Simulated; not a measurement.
Method: DFT PBE, scalar-relativistic, plane waves, PAW. Settings: cutoff 420 eV, Γ-centred meshes spaced at most about 0.3 Å⁻¹, and about 0.25 Å⁻¹ or finer for metals (2π included), Gaussian smearing. No spin polarisation.

Temperature and zero-point effects are left out.

Two forms of Sc₄BP₃ were relaxed alike.

1.

```yaml
crystal:
  lattice:
    - [3.62606, 0.00000, 0.00000]
    - [-1.81303, 3.14026, 0.00000]
    - [0.00000, 0.00000, 12.71446]
  atoms:
    - { symbol: Sc, position: [0.33333, 0.66667, 0.37575] }
    - { symbol: Sc, position: [0.33333, 0.66667, 0.11439] }
    - { symbol: Sc, position: [0.66667, 0.33333, 0.88561] }
    - { symbol: Sc, position: [0.66667, 0.33333, 0.62425] }
    - { symbol: B, position: [0.00000, 0.00000, 0.00000] }
    - { symbol: P, position: [0.66667, 0.33333, 0.24681] }
    - { symbol: P, position: [0.33333, 0.66667, 0.75319] }
    - { symbol: P, position: [0.00000, 0.00000, 0.50000] }
```

2.

```yaml
crystal:
  lattice:
    - [5.40423, 0.00000, 0.00000]
    - [0.00000, 3.85553, 0.00000]
    - [-0.02876, 0.00000, 6.70560]
  atoms:
    - { symbol: Sc, position: [0.25740, 0.00000, 0.68016] }
    - { symbol: Sc, position: [0.74260, 0.00000, 0.31984] }
    - { symbol: Sc, position: [0.73028, 0.50000, 0.84660] }
    - { symbol: Sc, position: [0.26972, 0.50000, 0.15340] }
    - { symbol: B, position: [0.50000, 0.00000, 0.00000] }
    - { symbol: P, position: [0.00000, 0.00000, 0.00000] }
    - { symbol: P, position: [0.50000, 0.50000, 0.50000] }
    - { symbol: P, position: [0.00000, 0.50000, 0.50000] }
```

Problem. Which would you expect to be lower, and how large is the difference?

Solution. Cell 2 is lower, by 62 meV/atom. Cell 1 has space group P-3m1 (No. 164), 18.1 Å³/atom and no gap on its mesh; cell 2 has space group P2/m (No. 10), 17.5 Å³/atom and no gap. The denser one is the lower, and pressure would at first widen the difference. In cell 1, Sc on its first site is surrounded by 6 P at 2.62–2.66 Å; around B lie 6 Sc at 2.55 Å; around P on a site of symmetry 3m lie 6 Sc at 2.66–2.69 Å; 2 more sites not described. In cell 2, around Sc on its first site lie 1 B at 2.51 Å and 5 P at 2.56–2.66 Å; B has 6 Sc at 2.51–2.52 Å and 2 P at 2.70 Å; P on its first site is surrounded by 6 Sc at 2.56–2.62 Å and 2 B at 2.70 Å; 3 more sites not described. Both come from invented guesses.

Cells relaxed within their symmetry can be saddle points.
